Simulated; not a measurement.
Surface calculation: fluorite Sn2Pt (110), 2 layers

The slab is cut from the fluorite crystal, which needn't be the stable phase, as relaxed on PAW files (22.42 Å³/atom), with 16 Å of vacuum and a dipole correction:

```xyz
6
Lattice="4.5651 0.0000 0.0000 0.0000 6.4560 0.0000 0.0000 0.0000 18.2825" Properties=species:S:1:pos:R:3 pbc="T T T"
Pt    0.0000    0.8070    8.0000
Sn    2.2825    5.6490    8.0000
Sn    2.2825    2.4210    8.0000
Pt    2.2825    4.0350   10.2825
Sn    0.0000    2.4210   10.2825
Sn    0.0000    5.6490   10.2825
```

All numbers are PBEsol results (scalar-relativistic) from the program, with a Γ-centred 7×5×1 k mesh, Fermi–Dirac smearing of 0.1 eV, no spin polarisation. Methods: LAPW: all electrons, basis error target 1 meV/atom; PAW: frozen-core files, cutoff 420 eV.

The bulk energy comes from a cell in the slab's orientation on a 7×5×7 mesh. The surface energy is (E(slab) − N·E(bulk))/2A at zero smearing, the mean of both faces; thin slabs carry quantum-size effects.

Spin–orbit coupling is left out, which matters for the heavy atoms. The PAW files were made under PBE.

**Question.** As cut, the LAPW slab lies 3.226 eV above 6 atoms of bulk. What surface energy is that?

**Answer.** Over two faces of 29.47 Å² it is 54.7 meV/Å², and times 16.02 J/m² per eV/Å² that gives γ = 0.877 J/m².

| method | γ as cut (J/m²) | γ relaxed (J/m²) | Φ as cut (eV) | Φ relaxed (eV) |
| --- | --- | --- | --- | --- |
| LAPW | 0.877 | 0.819 | 4.50 | 4.47 |
| PAW | 0.877 | 0.818 | 4.50 | 4.47 |

**Question.** How do the spacings between the planes relax?

**Answer.** From the bottom face up: d12 -2.4 % of 2.283 Å. The outer plane rumples by 0.279 Å.

**Question.** A field of 0.1 V/Å is applied along the normal, atoms held. What follows?

**Answer.** LAPW finds an induced dipole of 0.0889 e·Å a cell (PAW 0.0889), that is 5.46 Å for 4πα over the area, against 2.41 Å between the outer atoms.

Cost: 8 timed runs behind this (inputs of 6 atoms) needed 5.2 s to 5.6 min of wall time each (median 61 s), on 2 threads of Arm Neoverse V2. Launch command: `dft run input.yaml --threads 2 --pin off --max-ram 4096MiB --backend cpu --events-out ev --progress --plain --runs-dir out`. The hosts were shared with other jobs. The program was a development build.
